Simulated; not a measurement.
The system is CsRe.

```
CELL_PARAMETERS angstrom
0.00000 3.42230 3.42230
3.42230 0.00000 3.42230
3.42230 3.42230 0.00000
ATOMIC_POSITIONS crystal
Cs 0.25000 0.25000 0.25000
Re 0.50000 0.50000 0.50000
```

The cell was built by a generator and needn't be a form met in nature.

Base run:

- Program: an electronic-structure code
- Functional: RPBE
- Potentials or basis: built-in PAW
- Cutoff: 420 eV (not typed: the program's choice for these potentials)
- k mesh: 7 × 7 × 7
- Occupations: fermi-dirac, width 0.05 eV
- Spin: no spin polarisation

Its results: band gap on the k mesh none (metal or under the smearing width); pressure -0.2 GPa.

**Question.** After a change of settings the same cell gave: band gap on the k mesh none (metal or under the smearing width); pressure -1.5 GPa. Which change was it?
A. functional from RPBE to PBEsol
B. functional from RPBE to BLYP
C. functional from RPBE to LDA
D. functional from RPBE to PBE

**Answer.** D.

PBE binds more tightly than RPBE, so the same cell stands under less pressure.

Caveats: spin-orbit coupling is left out, which moves the levels of the heavy elements; the PAW data sets come from PBE, with cores solved anew for the run's functional, which leaves a small shift of forces and pressure (some runs).

Run times: 7 timed runs behind this (inputs of 2 atoms) needed 5.3 to 10 s of wall time each (median 7.4 s), on 2 threads of Arm Neoverse V2. Among them: PBEsol band structure, 5.3 s; BLYP band structure, 5.3 s; RPBE band structure, 5.5 s; PBE band structure, 7.4 s; LDA band structure, 7.6 s. This isn't a like-for-like benchmark. The hosts were shared, and the program was a development build.
